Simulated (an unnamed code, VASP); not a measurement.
Two plane-wave programs on SnS2

The input INCAR:

```
ALGO = Normal
EDIFF = 1E-6
ENCUT = 520
GGA = PE
ISIF = 2
ISMEAR = -1
LASPH = True
LCHARG = True
LELF = True
LREAL = False
LVHAR = True
LWAVE = False
NBANDS = 20
NELM = 100
PREC = Accurate
SIGMA = 0.02
```

File KPOINTS:

```
k-points
0
Gamma
  8 8 8
```

POSCAR

```
SnS2
1.0
    1.6846742729      0.9726471449      6.2791495393
   -1.6846742729      0.9726471449      6.2791495393
    0.0000000000     -1.9452942899      6.2791495393
Sn S
1 2
Direct
    0.0000218202      0.0000218202      0.0000218202
    0.4198108401      0.4198108401      0.4198108401
    0.2468340064      0.2468340064      0.2468340064
```

Input for the unnamed code:

```yaml
crystal:
  lattice:
    - [1.6846742729, 0.9726471449, 6.2791495393]
    - [-1.6846742729, 0.9726471449, 6.2791495393]
    - [0.0, -1.9452942899, 6.2791495393]
  atoms:
    - { symbol: Sn, position: [2.18202e-05, 2.18202e-05, 2.18202e-05] }
    - { symbol: S, position: [0.4198108401, 0.4198108401, 0.4198108401] }
    - { symbol: S, position: [0.2468340064, 0.2468340064, 0.2468340064] }
kpoints:
  mp_grid: { grid: [8, 8, 8] }
  band_path:
    path:
      - [0.0, 0.0, 0.0]
      - [-0.5, -0.5, -0.5]
      - [-0.5, -0.1859108962, -0.8140891038]
      - [-0.1859108962, 0.1859108962, -0.5]
      - [0.0, 0.0, -0.5]
      - [0.0, 0.3429554481, -0.3429554481]
      - [-0.3429554481, 0.0, -0.6570445519]
      - [-0.5, 0.0, -0.5]
      - [0.197917, 0.197917, -0.328125]
    npoints: 1
hamiltonian:
  xc: pbe
scf:
  occupations: { method: fermi_dirac, width: 0.02 }
  n_extra_bands: 4
output:
  forces: true
  stress: true
  eigenvalues: true
```

Change from the starting cell: epitaxial_xy strain -5.9%.

Alike in both runs: task single point; functional PBE; k mesh 8 × 8 × 8; occupations fermi-dirac, width 0.02 eV; no spin polarisation.

|  | VASP | unnamed code |
| --- | --- | --- |
| version | VASP 6.6.1 | unnamed code |
| potentials or method | VASP PAW PBE potentials, release 64 (Sn_d, S) | plane waves, PAW |
| plane-wave cutoff (eV) | 520 | 420 |
| valence electrons in the cell | 26 | 26 |

|  | VASP | unnamed code | unnamed code less VASP |
| --- | --- | --- | --- |
| pressure (GPa) | 12.8 | 13.0 | +0.16 |
| largest component of the traceless stress (GPa) | 8.97 | 8.94 | -0.037 |
| rms of the force components (eV/Å) | 0.125 | 0.132 | +0.0071 |

Atom by atom the forces differ by 0.007 eV/Å (rms over components).

Caveats: spin-orbit coupling is left out, which moves the levels of the heavy elements. A k mesh can miss the band edges.

Cost of the runs:

- unnamed code: 2.4 s of wall time on 4 threads of an Arm Neoverse V1, started by `dft run input.yaml --threads 4 --pin off --max-ram 3686MiB --backend cpu --events-out ev --progress --plain --runs-dir out`.

Each run was timed once on a host shared with other jobs, which can slow it. A run may also have computed things that aren't shown. The unnamed code was a development build.
